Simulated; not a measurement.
Level of theory: DFT PBE, scalar-relativistic, plane waves, PAW. Settings: cutoff 420 eV, Γ-centred meshes spaced at most about 0.3 Å⁻¹, and about 0.25 Å⁻¹ or finer for metals (2π included), Gaussian smearing. Spin is collinear in cells that carry moments; the others ran without spin or lost their moments.

These are static total energies at zero pressure.

Two relaxed structures of MnB3C3:

1. (no moments)

```
CELL_PARAMETERS angstrom
4.70397 0.00000 0.00000
-2.35198 4.07376 0.00000
0.00000 0.00000 5.93975
ATOMIC_POSITIONS crystal
Mn 0.00000 0.00000 0.50000
Mn 0.00000 0.00000 0.00000
B 0.65740 0.00000 0.75000
B 0.00000 0.65740 0.75000
B 0.34260 0.34260 0.75000
B 0.65740 0.65740 0.25000
B 0.34260 0.00000 0.25000
B 0.00000 0.34260 0.25000
C 0.67592 0.67592 0.75000
C 0.32408 0.00000 0.75000
C 0.00000 0.32408 0.75000
C 0.00000 0.67592 0.25000
C 0.32408 0.32408 0.25000
C 0.67592 0.00000 0.25000
```

2. (parallel moments up to 1.6 μB)

```
CELL_PARAMETERS angstrom
4.70342 0.00000 0.00000
-2.35171 4.07328 0.00000
0.00000 0.00000 6.07233
ATOMIC_POSITIONS crystal
Mn 0.00000 0.00000 0.50000
Mn 0.00000 0.00000 0.00000
B 0.65764 0.00000 0.75000
B 0.00000 0.65764 0.75000
B 0.34236 0.34236 0.75000
B 0.65764 0.65764 0.25000
B 0.34236 0.00000 0.25000
B 0.00000 0.34236 0.25000
C 0.67664 0.67664 0.75000
C 0.32336 0.00000 0.75000
C 0.00000 0.32336 0.75000
C 0.00000 0.67664 0.25000
C 0.32336 0.32336 0.25000
C 0.67664 0.00000 0.25000
```

Question: Which magnetic state is lower, and by how much?

Answer: Cell 2 is lower, by 48 meV/atom. The two are one arrangement of atoms in two magnetic states, so this is the energy between those states, with the strain that each brings. Cell 1 has space group P6_3/mcm (No. 193), 8.1 Å³/atom and no gap on its mesh; cell 2 has space group P6_3/mcm (No. 193), 8.3 Å³/atom and no gap. In cell 1, Mn is surrounded by 6 C at 2.13 Å and 6 B at 2.19 Å; B is surrounded by 3 C at 1.57 Å and 2 Mn at 2.19 Å; C is surrounded by 3 B at 1.57 Å and 2 Mn at 2.13 Å. In cell 2, Mn is surrounded by 6 C at 2.15 Å and 6 B at 2.21 Å; around B lie 3 C at 1.57 Å and 2 Mn at 2.21 Å; C has 3 B at 1.57 Å and 2 Mn at 2.15 Å. Both come from invented guesses.

Another magnetic order may lie lower.
